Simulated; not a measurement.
# Two states of VF₂

```yaml
crystal:
  lattice:
    - [4.87912, 0.00000, 0.00000]
    - [0.00000, 4.87912, 0.00000]
    - [0.00000, 0.00000, 3.20729]
  atoms:
    - { symbol: V, position: [0.00000, 0.00000, 0.00000] }
    - { symbol: V, position: [0.50000, 0.50000, 0.50000] }
    - { symbol: F, position: [0.30400, 0.30400, 0.00000] }
    - { symbol: F, position: [0.69600, 0.69600, 0.00000] }
    - { symbol: F, position: [0.80400, 0.19600, 0.50000] }
    - { symbol: F, position: [0.19600, 0.80400, 0.50000] }
```

The numbers come from plane-wave PAW DFT: r2SCAN, 500 eV, 5×5×7 Γ-centred k points, gaussian occupations (width 0.0423 eV). Nothing was relaxed.

State A: V1 up, V2 up (collinear spin). State B: V1 up, V2 down (collinear spin).

Q: Which state is lower, and how do they differ?

A: They are level within 1 meV an atom.

```json
{"state": "A", "free energy (meV/atom)": "0.0", "largest moment in a small sphere (μB)": "2.30", "net moment (μB/cell)": "6.00", "gap on mesh (eV)": "1.44", "pressure (GPa)": "-2.4", "largest force (eV/Å)": "0.03"}
{"state": "B", "free energy (meV/atom)": "0.9", "largest moment in a small sphere (μB)": "2.28", "net moment (μB/cell)": "0.00", "gap on mesh (eV)": "2.16", "pressure (GPa)": "-2.5", "largest force (eV/Å)": "0.04"}
```

Origin: a known structure type with other elements, at an estimated volume, so it need not be a known compound. Caveats: an odd or shifted mesh can miss the band edges, so this level's true gap may be smaller.

Of two timed runs behind this (inputs of 6 atoms), the shorter took 76 s of wall time and the longer 82 s, on one thread (processor not recorded). The program was a development build.
